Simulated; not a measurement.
The calculation used DFT PBE, scalar-relativistic, plane waves, PAW. All cells share a 420 eV cutoff and Γ-centred k meshes spaced at most about 0.3 Å⁻¹ (about 0.25 or finer for metals, 2π included). No spin polarisation.

Each guess is relaxed in cell and atoms at zero pressure, on a coarse mesh first where it starts far from rest and then on a converged one. The steps can't lower the symmetry of the start, but it can rise. Energies are static (0 K, no zero-point motion).

Two unrelaxed guesses for LiZr3N2:

A.

```
CELL_PARAMETERS angstrom
4.63903 0.00000 0.00000
-2.31951 4.01752 0.00000
0.00000 0.00000 5.33240
ATOMIC_POSITIONS crystal
Li 0.00000 0.00000 0.00000
Zr 0.50000 0.00000 0.50000
Zr 0.00000 0.50000 0.50000
Zr 0.50000 0.50000 0.50000
N 0.00000 0.00000 0.71102
N 0.00000 0.00000 0.28898
```

B.

```
CELL_PARAMETERS angstrom
5.25530 0.00000 0.00000
-2.62765 4.55122 0.00000
0.00000 0.00000 3.17887
ATOMIC_POSITIONS crystal
Li 0.00000 0.00000 0.00000
Zr 0.50000 0.00000 0.50000
Zr 0.50000 0.50000 0.50000
Zr 0.00000 0.50000 0.50000
N 0.33333 0.66667 0.00000
N 0.66667 0.33333 0.00000
```

Question: Do they relax into the same structure? If not, which is lower?

Answer: No. B ends lower, by 1.38 eV/atom. A: P6/mmm at 16.6 Å³/atom → P6/mmm at 19.7 Å³/atom; B: P6/mmm at 12.7 Å³/atom → P6/mmm at 15.9 Å³/atom. Counting N atoms around Li and Zr (those within 1.25 times the shortest such distance or 1.15 times the sum of covalent radii, 1.27 where that leaves under three; the shortest distance is added where it exceeds 1.18 times the sum of covalent radii), the end of A has Li 2, Zr 4 and the end of B has Li 6 from 3.4 Å, Zr 4. The end of A holds N–N pairs (shortest 1.33 Å); in the end of B the shortest N–N distance is 3.08 Å. End of A. Conventional cell: a = 5.275 Å, c = 4.906 Å. Around Li lie 2 N at 1.79 Å, 2 N at 3.12 Å and 12 Zr at 3.60 Å; Zr is surrounded by 4 Zr at 2.64 Å and 4 N at 2.72 Å; N is surrounded by 1 N at 1.33 Å, 1 Li at 1.79 Å and 6 Zr at 2.72 Å. End of B. Conventional cell: a = 5.973 Å, c = 3.084 Å. Li is surrounded by 2 Li at 3.08 Å, 12 Zr at 3.36 Å and 6 N at 3.45 Å; Zr has 4 N at 2.31 Å, 6 Zr at 2.99–3.08 Å and 4 Li at 3.36 Å; N has 6 Zr at 2.31 Å, 2 N at 3.08 Å, 3 N at 3.45 Å and 3 Li at 3.45 Å.

Ends held by symmetry can be saddle points.
